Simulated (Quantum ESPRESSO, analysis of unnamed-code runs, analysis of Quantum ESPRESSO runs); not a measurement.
# Interstitial Mn in Si: charge-transition level against experiment (Quantum ESPRESSO), part 3 of 4

Subject: interstitial Mn in Si. Wanted: its charge-transition level, in one set-up (PBE, JTH 2.0 PBE, 32-site cell, PBE lattice, k: the single point 1/4 1/4 1/4 then 2x2x2 shifted, dielectric constants 11.7 and 11.7 (handbook)). The model is a cell of 32 host atoms with 1 Mn put in. The level is the Fermi energy at which two charge states have equal formation energy, after a correction for the images of the charge. Other potentials or another program check that the number doesn't hang on one set of files.

Quantum ESPRESSO 7.5; PBE, JTH 2.0 PBE, 32-site cell, PBE lattice, k: the single point 1/4 1/4 1/4 then 2x2x2 shifted, dielectric constants 11.7 and 11.7 (handbook).

So far: The structure; Relaxation, charge +1; Single point, charge +1.

## (4) Relaxation, charge 0

Level of this step: Quantum ESPRESSO plane-wave DFT, PBE, JTH 2.0 PBE potentials; relaxation of all atoms of a defect supercell (Quantum ESPRESSO).

The input, pw.in:

```
&CONTROL
  calculation = 'relax'
  prefix = 'pwscf'
  outdir = './tmp'
  pseudo_dir = './pseudo'
  tprnfor = .true.
  disk_io = 'low'
  nstep = 70
  forc_conv_thr = 0.00078
  etot_conv_thr = 0.0001
/
&SYSTEM
  ibrav = 0
  nat = 33
  ntyp = 2
  ecutwfc = 36
  ecutrho = 216
  nbnd = 77
  occupations = 'smearing'
  smearing = 'fd'
  degauss = 0.00073499
  nspin = 2
  starting_magnetization(1) = 0.125
  starting_magnetization(2) = 0.0333
  tot_magnetization = 3
  nosym = .true.
/
&ELECTRONS
  conv_thr = 3d-08
  electron_maxstep = 100
  mixing_beta = 0.3
/
&IONS
  ion_dynamics = 'bfgs'
/
ATOMIC_SPECIES
Si    28.0850 Si.GGA_PBE-JTH.UPF
Mn    54.9380 Mn.GGA_PBE-JTH.UPF
CELL_PARAMETERS angstrom
  -5.4694086371    5.4694086371    5.4694086371
   5.4694086371   -5.4694086371    5.4694086371
   5.4694086371    5.4694086371   -5.4694086371
ATOMIC_POSITIONS crystal
Si     0.0011876981    0.0024841589    0.5018074749
Si    -0.0022548157    0.2492847745    0.2480525534
[... 2 atom lines left out ...]
Si     0.2503848346    0.0023365863    0.2503858013
Si     0.2518015371    0.2496962751   -0.0005026589
[... 2 atom lines left out ...]
Si     0.4984697289    0.0001139028    0.0010141991
[... 1 atom line left out ...]
Si     0.5019204000    0.5016416540    0.4999280850
[... 5 atom lines left out ...]
Si    -0.0001462045    0.0020359624    0.2513291994
Si    -0.0006106747    0.2476385302   -0.0003194446
[... 2 atom lines left out ...]
Si     0.2487040674    0.0000160510    0.0012896485
[... 1 atom line left out ...]
Si     0.2483735592    0.5001123935    0.4981053346
[... 2 atom lines left out ...]
Si     0.5014738025    0.2513061207    0.4992770697
Si     0.4988774791    0.4983538314    0.2506804990
[... 5 atom lines left out ...]
Mn     0.2491669534    0.2478240515    0.2478821522
K_POINTS crystal
1
0.25 0.25 0.25 1.0
```

Run with:

```sh
OMP_NUM_THREADS=1 mpirun -n 4 pw.x -in pw.in > pw.out
```

The log of the run:

```text
[banner, memory and clock lines left out]
          URL

     file Si.GGA_PBE-JTH.UPF: wavefunction(s)  0S 0P renormalized
     file Mn.GGA_PBE-JTH.UPF: wavefunction(s)  3S 4S 0P 3D 0D renormalized

     bravais-lattice index     =            0
     lattice parameter (alat)  =      17.9019  a.u.
     unit-cell volume          =    4416.4947 (a.u.)^3
     number of atoms/cell      =           33
     number of atomic types    =            2
     number of electrons       =       143.00 (up:  73.00, down:  70.00)
     number of Kohn-Sham states=           77
     kinetic-energy cutoff     =      36.0000  Ry
     charge density cutoff     =     216.0000  Ry
     scf convergence threshold =      3.0E-08
     mixing beta               =       0.3000
     number of iterations used =            8  plain     mixing
     energy convergence thresh.=      1.0E-04
     force convergence thresh. =      7.8E-04
     Exchange-correlation= SLA PW PBX PBC
                           (   1   4   3   4   0   0   0)
     nstep                     =           70

     celldm(1)=  17.901930  celldm(2)=   0.000000  celldm(3)=   0.000000
     celldm(4)=   0.000000  celldm(5)=   0.000000  celldm(6)=   0.000000

     crystal axes: (cart. coord. in units of alat)
               a(1) = (  -0.577350   0.577350   0.577350 )
               a(2) = (   0.577350  -0.577350   0.577350 )
               a(3) = (   0.577350   0.577350  -0.577350 )

     reciprocal axes: (cart. coord. in units 2 pi/alat)
               b(1) = ( -0.000000  0.866025  0.866025 )
               b(2) = (  0.866025 -0.000000  0.866025 )
               b(3) = (  0.866025  0.866025  0.000000 )

     PseudoPot. # 1 for Si read from file:
     Si.GGA_PBE-JTH.UPF
     Pseudo is Projector augmented-wave + core cor, Zval =  4.0
     Generated using ATOMPAW code
     Shape of augmentation charge: BESSEL
     Using radial grid of  988 points,  4 beta functions with:
                l(1) =   0
                l(2) =   0
                l(3) =   1
                l(4) =   1
     Q(r) pseudized with 0 coefficients

     PseudoPot. # 2 for Mn read from file:
     Mn.GGA_PBE-JTH.UPF
     Pseudo is Projector augmented-wave + core cor, Zval = 15.0
     Generated using ATOMPAW code
     Shape of augmentation charge: SINC**2
     Using radial grid of 1035 points,  6 beta functions with:
                l(1) =   0
                l(2) =   0
                l(3) =   1
                l(4) =   1
                l(5) =   2
                l(6) =   2
     Q(r) pseudized with 0 coefficients

     atomic species   valence    mass     pseudopotential
     Si                4.00    28.08500     Si( 1.00)
     Mn               15.00    54.93800     Mn( 1.00)

     Starting magnetic structure
     atomic species   magnetization
     Si              0.125
     Mn              0.033

     No symmetry found

   Cartesian axes

     site n.     atom                  positions (alat units)
         1        Si     tau(   1) = (   0.2904672   0.2889702  -0.2875987  )
         2        Si     tau(   2) = (   0.2884397  -0.0020132  -0.0005904  )
         3        Si     tau(   3) = (   0.2889100  -0.2903162   0.2899824  )
         4        Si     tau(   4) = (   0.8672123  -0.0017405  -0.0001387  )
         5        Si     tau(   5) = (   0.0013496   0.2877710   0.0013485  )
         6        Si     tau(   6) = (  -0.0015057   0.0009253   0.2898301  )
         7        Si     tau(   7) = (   0.5777736   0.2905034   0.0009671  )
         8        Si     tau(   8) = (   0.5782760  -0.0018945   0.2887811  )
         9        Si     tau(   9) = (  -0.2871403   0.2883114   0.2872718  )
        10        Si     tau(  10) = (   0.2876329   0.5768058  -0.0017534  )
        11        Si     tau(  11) = (   0.2884727   0.2887945   0.2907732  )
        12        Si     tau(  12) = (   0.2883294  -0.0016878   0.5785705  )
        13        Si     tau(  13) = (  -0.0018707   0.8654617   0.0008000  )
        14        Si     tau(  14) = (   0.0005969   0.5776142   0.2906829  )
        15        Si     tau(  15) = (   0.0010280   0.2903923   0.5766782  )
        16        Si     tau(  16) = (  -0.0020631  -0.0004393   0.8661132  )
[...]
25        Si     tau(  25) = (   0.1424711   0.7220147  -0.1452685  )
        26        Si     tau(  26) = (   0.1438234   0.4326921   0.1463599  )
        27        Si     tau(  27) = (   0.1444281   0.1450328   0.4310213  )
        28        Si     tau(  28) = (   0.1450526  -0.1431736   0.7232976  )
        29        Si     tau(  29) = (  -0.1441788   0.7214171   0.1422498  )
        30        Si     tau(  30) = (  -0.1443811   0.4350948   0.4333594  )
        31        Si     tau(  31) = (  -0.1462544   0.1450550   0.7222057  )
        32        Si     tau(  32) = (   0.4329589   0.4344783   0.4314941  )
        33        Mn     tau(  33) = (   0.1423395   0.1438902   0.1438231  )

     number of k points=     1  Fermi-Dirac smearing, width (Ry)=  0.0007
                       cart. coord. in units 2pi/alat
        k(    1) = (   0.4330127   0.4330127   0.4330127), wk =   1.0000000

     Dense  grid:   236601 G-vectors     FFT dimensions: (  90,  90,  90)

     Smooth grid:   128951 G-vectors     FFT dimensions: (  72,  72,  72)

     Check: negative core charge=   -0.000010
     Generating pointlists ...
     new r_m :   0.1017 (alat units)  1.8208 (a.u.) for type    1
     new r_m :   0.1018 (alat units)  1.8220 (a.u.) for type    2

     Initial potential from superposition of free atoms

     starting charge     142.9812, renormalised to     143.0000

     negative rho (up, down):  1.061E-01 8.226E-02
     Starting wfcs are  274 randomized atomic wfcs
     Checking if some PAW data can be deallocated...

     Self-consistent Calculation

     iteration #  1     ecut=    36.00 Ry     beta= 0.30
     Davidson diagonalization with overlap
     ethr =  1.00E-02,  avg # of iterations =  2.0

     Threshold (ethr) on eigenvalues was too large:
     Diagonalizing with lowered threshold

     Davidson diagonalization with overlap
     ethr =  7.53E-04,  avg # of iterations =  5.0

     negative rho (up, down):  1.040E-01 8.779E-02

     total energy              =   -1781.56994485 Ry
     estimated scf accuracy    <       1.56156233 Ry

     total magnetization       =     3.00 Bohr mag/cell
     absolute magnetization    =     3.06 Bohr mag/cell

     iteration #  2     ecut=    36.00 Ry     beta= 0.30
     Davidson diagonalization with overlap
     ethr =  1.09E-03,  avg # of iterations =  5.0

     negative rho (up, down):  1.034E-01 8.835E-02

[...]
atom   1 (R=0.102)  charge=  1.7735  magn=  0.0033
     atom   2 (R=0.102)  charge=  1.8043  magn=  0.0213
     atom   3 (R=0.102)  charge=  1.7731  magn=  0.0032
     atom   4 (R=0.102)  charge=  1.7743  magn=  0.0073
     atom   5 (R=0.102)  charge=  1.7946  magn=  0.0233
     atom   6 (R=0.102)  charge=  1.7946  magn=  0.0234
     atom   7 (R=0.102)  charge=  1.7723  magn=  0.0031
     atom   8 (R=0.102)  charge=  1.7726  magn=  0.0031
     atom   9 (R=0.102)  charge=  1.7777  magn=  0.0066
     atom  10 (R=0.102)  charge=  1.7739  magn=  0.0072
     atom  11 (R=0.102)  charge=  1.7949  magn=  0.0235
     atom  12 (R=0.102)  charge=  1.7740  magn=  0.0071
     atom  13 (R=0.102)  charge=  1.7730  magn=  0.0034
     atom  14 (R=0.102)  charge=  1.7773  magn=  0.0065
     atom  15 (R=0.102)  charge=  1.7772  magn=  0.0064
     atom  16 (R=0.102)  charge=  1.7731  magn=  0.0034
[...]
atom  26 (R=0.102)  charge=  1.7800  magn= -0.0055
     atom  27 (R=0.102)  charge=  1.7801  magn= -0.0057
     atom  28 (R=0.102)  charge=  1.7732  magn=  0.0024
     atom  29 (R=0.102)  charge=  1.7732  magn=  0.0025
     atom  30 (R=0.102)  charge=  1.7783  magn=  0.0173
     atom  31 (R=0.102)  charge=  1.7731  magn=  0.0025
     atom  32 (R=0.102)  charge=  1.7781  magn=  0.0017
     atom  33 (R=0.102)  charge= 13.0593  magn=  2.3533

     End of self-consistent calculation

 ------ SPIN UP ------------

          k = 0.4330 0.4330 0.4330 ( 16100 PWs)   bands (ev):

   -73.0334 -42.0864 -41.7184 -41.7003  -4.8738  -4.6358  -4.6095  -4.6083
    -2.9601  -2.9257  -2.8841  -2.8823  -2.7725  -2.7722  -2.7638  -2.7427
    -2.7421  -2.6815  -2.6801  -2.6669  -0.1226  -0.0851  -0.0816  -0.0807
    -0.0188  -0.0180   0.0248   0.0534   0.0554   0.1230   0.1240   0.1340
     2.3590   2.3837   2.3889   2.3894   2.6509   2.6562   2.6575   2.7560
     2.8066   2.8076   2.9295   2.9302   2.9482   2.9543   2.9603   2.9612
     3.8854   3.9226   3.9241   3.9526   3.9537   4.2310   4.2317   4.2506
     4.2729   4.2747   4.2888   4.3312   4.8438   5.0370   5.0394   5.1581
     5.1606   5.6970   5.6981   5.7047   6.0442   6.1900   6.1925   6.4324
     6.4334   7.5746   7.8711   7.9072   7.9077

 ------ SPIN DOWN ----------

          k = 0.4330 0.4330 0.4330 ( 16100 PWs)   bands (ev):

   -70.3733 -39.2846 -39.2033 -39.1975  -4.8283  -4.6187  -4.5945  -4.5935
    -2.9227  -2.8896  -2.8462  -2.8445  -2.7507  -2.7503  -2.7455  -2.7305
    -2.7297  -2.6750  -2.6736  -2.6606  -0.0798  -0.0389  -0.0383  -0.0233
     0.0287   0.0296   0.0565   0.0633   0.0649   0.1346   0.1356   0.1411
     2.4324   2.4329   2.4419   2.4638   2.7036   2.8098   2.8106   2.8115
     2.8316   2.8320   2.9648   2.9659   2.9680   2.9794   2.9801   2.9807
     4.0350   4.0371   4.0379   4.1015   4.1027   4.2730   4.2734   4.2755
     4.2852   4.2857   4.2964   4.3360   5.3525   5.3538   5.4099   5.4896
     5.4917   5.7156   5.7168   5.7175   6.8369   6.8401   7.1175   7.5919
     7.5983   7.7453   7.9194   7.9285   7.9297

     the spin up/dw Fermi energies are     6.7615    6.9815 ev

!    total energy              =   -1781.46494992 Ry
     total all-electron energy =     -1781.464950 Ry
     estimated scf accuracy    <          1.5E-10 Ry
     smearing contrib. (-TS)   =      -0.00000003 Ry
     internal energy E=F+TS    =   -1781.46494990 Ry

     The total energy is F=E-TS. E is the sum of the following terms:
     one-electron contribution =    -158.90578789 Ry
     hartree contribution      =     134.24160661 Ry
     xc contribution           =    -169.66474037 Ry
     ewald contribution        =    -330.44913655 Ry
     one-center paw contrib.   =   -1256.68689170 Ry

     total magnetization       =     3.00 Bohr mag/cell
     absolute magnetization    =     3.69 Bohr mag/cell

     convergence has been achieved in  10 iterations

     negative rho (up, down):  9.287E-02 9.289E-02

     Forces acting on atoms (cartesian axes, Ry/au):

     atom    1 type  1   force =     0.00007038    0.00029546    0.00008169
     atom    2 type  1   force =     0.00033716    0.00006469    0.00006736
     atom    3 type  1   force =     0.00019064   -0.00059091    0.00029009
     atom    4 type  1   force =    -0.00022573   -0.00023748   -0.00034063
     atom    5 type  1   force =     0.00047144   -0.00036216    0.00026534
     atom    6 type  1   force =     0.00045016    0.00015432   -0.00024842
     atom    7 type  1   force =     0.00023979    0.00020206    0.00002645
     atom    8 type  1   force =     0.00020320   -0.00002016    0.00040956
     atom    9 type  1   force =    -0.00037001    0.00008590    0.00011520
     atom   10 type  1   force =     0.00032764    0.00030803   -0.00036711
     atom   11 type  1   force =    -0.00032894   -0.00036147   -0.00035250
     atom   12 type  1   force =     0.00021665   -0.00024542    0.00052828
     atom   13 type  1   force =    -0.00022459   -0.00055031    0.00036276
     atom   14 type  1   force =    -0.00005694    0.00002438    0.00021263
     atom   15 type  1   force =    -0.00008571    0.00034005    0.00028423
     atom   16 type  1   force =    -0.00050991   -0.00025163   -0.00026522
[...]
atom   26 type  1   force =    -0.00006888    0.00045505    0.00000989
     atom   27 type  1   force =    -0.00018180    0.00015670    0.00035039
     atom   28 type  1   force =     0.00023617    0.00008810   -0.00014363
     atom   29 type  1   force =    -0.00031295   -0.00003797   -0.00015982
     atom   30 type  1   force =     0.00034185   -0.00026174   -0.00037776
     atom   31 type  1   force =    -0.00026763    0.00007068    0.00021246
     atom   32 type  1   force =    -0.00018724    0.00020328   -0.00009785
     atom   33 type  2   force =    -0.00002273   -0.00003642   -0.00021185

     Total force =     0.002675     Total SCF correction =     0.000012
     Energy error            =      1.9E-05 Ry
     Gradient error          =      6.4E-04 Ry/Bohr

     bfgs converged in  13 scf cycles and  12 bfgs steps
     (criteria: energy <  1.0E-04 Ry, force <  7.8E-04 Ry/Bohr)

     End of BFGS Geometry Optimization

     Final energy             =   -1781.4649499247 Ry

     File ./tmp/pwscf.bfgs deleted, as requested
Begin final coordinates

ATOMIC_POSITIONS (crystal)
Si               0.0005709566       -0.0001733967        0.4980188179
Si              -0.0129990142        0.2494211484        0.2492509331
Si               0.0008192143        0.4980816108       -0.0002884598
Si              -0.0015137058        0.7491247994        0.7490072273
Si               0.2537322711       -0.0032322991        0.2499561888
Si               0.2538291579        0.2499694033       -0.0035039195
Si               0.2509101471        0.5001165993        0.7477773928
Si               0.2506566240        0.7479312408        0.4999769174
Si               0.4978480700       -0.0016416041       -0.0016669793
Si               0.4993464929        0.2498304273        0.7506632684
Si               0.5075857112        0.5036153179        0.5034547043
Si               0.4992366649        0.7509365947        0.2498224349
Si               0.7525450464        0.0019168195        0.7518219912
Si               0.7496731098        0.2500438516        0.5017191507
Si               0.7494346314        0.5018144180        0.2499027022
Si               0.7527689380        0.7517970523        0.0021050249
[...]
Si               0.5013779500        0.2501728598        0.5031142188
Si               0.5011946021        0.5033511083        0.2499918953
Si               0.5009159065        0.7499962827       -0.0003482393
Si               0.7509393808        0.0001617712        0.5001268573
Si               0.7411723830        0.2501651378        0.2499913175
Si               0.7509865528        0.4999749261        0.0000151956
Si               0.7517651595        0.7531544991        0.7531611447
Mn               0.2477265300        0.2505584935        0.2502015406
End final coordinates
```

Relaxation path:

```
step  energy less that of the first step (eV)
   0                                   0.0000
   1                                  -0.0902
   2                                  -0.1453
   3                                  -0.1632
   4                                  -0.1762
   5                                  -0.1877
   6                                  -0.1957
   7                                  -0.1977
   8                                  -0.1994
   9                                  -0.2004
  10                                  -0.2012
  11                                  -0.2017
  12                                  -0.2019
```

The atoms that moved most (Å):

| atom | dx | dy | dz | length |
| --- | --- | --- | --- | --- |
| Si2 | 0.066 | -0.053 | -0.065 | 0.106 |
| Si30 | 0.050 | -0.069 | -0.051 | 0.099 |
| Si5 | -0.051 | 0.046 | -0.010 | 0.070 |
| Si27 | 0.011 | -0.018 | 0.044 | 0.049 |
| Si23 | -0.043 | 0.001 | -0.018 | 0.047 |
| Si11 | -0.001 | 0.039 | 0.022 | 0.045 |
| Si26 | 0.015 | 0.027 | -0.028 | 0.041 |
| Si8 | -0.024 | 0.033 | -0.009 | 0.041 |

Final coordinates:

```
CELL_PARAMETERS angstrom
-5.46941 5.46941 5.46941
5.46941 -5.46941 5.46941
5.46941 5.46941 -5.46941
ATOMIC_POSITIONS crystal
Si 0.00057 0.99983 0.49802
Si 0.98700 0.24942 0.24925
Si 0.00082 0.49808 0.99971
Si 0.99849 0.74912 0.74901
Si 0.25373 0.99677 0.24996
Si 0.25383 0.24997 0.99650
Si 0.25091 0.50012 0.74778
Si 0.25066 0.74793 0.49998
Si 0.49785 0.99836 0.99833
Si 0.49935 0.24983 0.75066
Si 0.50759 0.50362 0.50345
Si 0.49924 0.75094 0.24982
Si 0.75255 0.00192 0.75182
Si 0.74967 0.25004 0.50172
Si 0.74943 0.50181 0.24990
Si 0.75277 0.75180 0.00211
Si 0.00189 0.00499 0.25002
Si 0.00197 0.25005 0.00474
Si 0.00104 0.49993 0.74982
Si 0.00083 0.75007 0.49981
Si 0.24801 0.99683 0.99677
Si 0.24870 0.25004 0.74693
Si 0.24675 0.49449 0.49422
Si 0.24861 0.74721 0.24999
Si 0.50067 0.99963 0.74991
Si 0.50138 0.25017 0.50311
Si 0.50119 0.50335 0.24999
Si 0.50092 0.75000 0.99965
Si 0.75094 0.00016 0.50013
Si 0.74117 0.25017 0.24999
Si 0.75099 0.49997 0.00002
Si 0.75177 0.75315 0.75316
Mn 0.24773 0.25056 0.25020
```

Neighbours of Mn33 at the end:

```csv
atom,distance (Å)
Si11,2.420
Si6,2.422
Si5,2.423
Si2,2.463
Si23,2.674
Si18,2.684
Si17,2.687
Si27,2.770
Si26,2.773
Si21,2.775
```

This step gave:

* total moment: 3.000 μB
* integral of the absolute spin density: 3.687 μB

First to last step the energy falls by 0.202 eV; the largest move, 0.11 Å, is that of Si2. Judged within 0.08 Å, the space group went from I-43m to R3m.

(Part 3 of 4 ends here.)

[Logs are printed without paths, hosts, clocks, repeated set-up lines and the standing remarks that a program may print on its own settings, such as how far it seeks lower states.]

[Hosts, paths, dates, database ids (printed as entryN), source tags and the programs' standing remarks are cut or masked in the printed files.]

[For some hosts the program warned that the k-mesh of the response run may be too coarse for force constants and the static dielectric constant; such warnings are not shown here.]
